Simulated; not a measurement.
**Settings compared: Rb$_{2}$ZrCl$_{6}$**

The input file (plane waves):

```yaml
crystal:
  lattice:
    - [0.0, 5.142983, 5.142983]
    - [5.142983, 0.0, 5.142983]
    - [5.142983, 5.142983, 0.0]
  atoms:
    - { symbol: Zr, position: [0.0, 0.0, 0.0] }
    - { symbol: Rb, position: [0.25, 0.25, 0.25] }
    - { symbol: Rb, position: [0.75, 0.75, 0.75] }
    - { symbol: Cl, position: [0.765, 0.235, 0.235] }
    - { symbol: Cl, position: [0.235, 0.765, 0.235] }
    - { symbol: Cl, position: [0.235, 0.765, 0.765] }
    - { symbol: Cl, position: [0.765, 0.235, 0.765] }
    - { symbol: Cl, position: [0.235, 0.235, 0.765] }
    - { symbol: Cl, position: [0.765, 0.765, 0.235] }
  symmetry: { tolerance: 0.0003 }
kpoints:
  mp_grid: { grid: [3, 3, 3], shift: [0, 0, 0] }
magnetization:
  spin_polarized: false
scf:
  occupations: { method: fermi_dirac }
hamiltonian:
  pseudopotentials: { kind: paw }
  xc: r2scan
basis:
  ecutwfc: 500
output:
  forces: true
  stress: true
  eigenvalues: true
```

The command:

```bash
dft run input.yaml --threads 1 --pin off --max-ram 2560MiB --backend cpu --events-out ev --progress --plain --runs-dir out
```

Origin of the cell: a known structure type with other elements, at an estimated volume, so it need not be a known compound.

The smearing width isn't typed, so it takes its default of 0.1 eV.

Output of this run (shortened):

```
SCF iter   1: F=—  HF=-17272.475062 eV  Δρ=4.96e-3  dr2=1.04e-1  dr2_τ=5.40e-2
SCF iter   2: F=—  HF=-17272.523629 eV  Δρ=2.56e-3  dr2=9.90e-3  dr2_τ=1.95e-3  defer=7
SCF iter   3: F=—  HF=-17272.522731 eV  Δρ=8.22e-4  dr2=1.00e-3  dr2_τ=1.31e-4  defer=3
SCF iter   4: F=—  HF=-17272.522898 eV  Δρ=1.53e-4  dr2=3.73e-5  dr2_τ=5.45e-6  defer=3
SCF iter   5: F=—  HF=-17272.522821 eV  Δρ=2.25e-5  dr2=2.02e-6  dr2_τ=4.28e-7  defer=3
SCF iter   6: F=-17272.522822 eV  HF=-17272.522822 eV  Δρ=6.65e-6  dr2=8.26e-8  dr2_τ=1.05e-8
SCF 1 converged in 6 iterations: F = -17272.522822 eV  dr2 = 8.26e-8
SCF converged after 6 iterations
Free energy (F): -17272.522822 eV
Harris-Foulkes:  -17272.522822 eV  (|F-HF|=1.04e-7)
Internal energy: -17272.522822 eV  (E = F + TS)
E sigma→0 (E₀):  -17272.522822 eV
Fermi energy:    3.645151 eV
--- Per-component energies (eV) ---
  E_band       = -564.861198
  E_kinetic    = 1687.955803
  E_local      = -4051.264594  (includes V_loc(G=0)·N_el)
  E_nonlocal   = 589.705413
  E_hartree    = 1294.481570
  E_xc         = -1033.663352
  E_vxc        = -1326.992874  (∫ρ·V_xc dr)
  E_paw        = -12238.196395  (= ΣΔE_a)
  E_vpaw       = -125.428915  (= ΣTr[D̂ρ^β])
  E_aug_tail   = 0.000230  (compensation charges beyond the density's cutoff)
  E_vtau       = 72.202437  (kinetic-family band-sum trace: ∫τ·v_τ [+ j·A + Jᵃ·Aᵃ] dr)
  E_ewald      = -3520.264459
  E_core_change = -1.277037  (= ΣΔE_core)
  E_smearing   = -0.000000  (= −TS)
  Σ components = -17272.522822   (vs F -17272.522822, Δ=0.00e0)
--- Forces (eV/Å), atoms counted from 1 ---
  atom   1  Zr     0.000000    -0.000000     0.000000
  atom   2  Rb     0.000000    -0.000000     0.000000
[… 2 lines left out …]
  atom   5  Cl     0.000000     0.877272     0.000000
  atom   6  Cl    -0.877272     0.000000     0.000000
  atom   7  Cl    -0.000000    -0.877272    -0.000000
  atom   8  Cl     0.000000     0.000000     0.877272
  atom   9  Cl     0.000000     0.000000    -0.877272
  max |Σ_I F_I| component: 7.68e-16 eV/Å
--- Stress (GPa, compression-positive) ---
        1.980358      -0.000000       0.000000
       -0.000000       1.980358      -0.000000
        0.000000      -0.000000       1.980358
  P = ⅓ Tr σ = 1.9804 GPa (19.804 kbar)
```

The same input was run again with these changes:

1. `scf.convergence.dr2_threshold` default → 1.0e-09; `basis.ecutwfc` 500 → "22.0 Ry"
2. `scf.convergence.dr2_threshold` default → 1.0e-11
3. `kpoints.mp_grid.grid` [3, 3, 3] → [2, 2, 2]; `scf.lower_state_search` default → standard
4. `magnetization` { spin_polarized: false } → { spin_polarized: true, spin_orbit: true }; `hamiltonian.pseudopotentials` { kind: paw } → { kind: nc }; `scf.max_iter` default → 60; typed moments: none

```csv
run,end,SCF iterations,P (GPa),max force component (eV/Å),moment (μB),ΔE(σ→0) (meV/atom)
base,converged,6,1.98,0.877,–,0
1,converged,8,2.04,0.901,–,14.76
2,converged,10,1.98,0.877,–,0.00
3,converged,6,2.05,0.870,–,3.11
4,input refused,0,–,–,–,–
```

Energies are compared only where functional, datasets, charge and starting cell are the same.

Not properties of the system: run 1 (too coarse or loose: `basis.ecutwfc` = "22.0 Ry"), run 3 (too coarse or loose: `kpoints.mp_grid.grid` = [2, 2, 2]).

Run 1: the cutoff lies below the datasets' advice.

The base run took 6.3 s on 1 thread of Intel(R) Xeon(R) 6975P-C (Granite Rapids), on a shared host, peak memory 1.3 GiB, from the program's own first density.
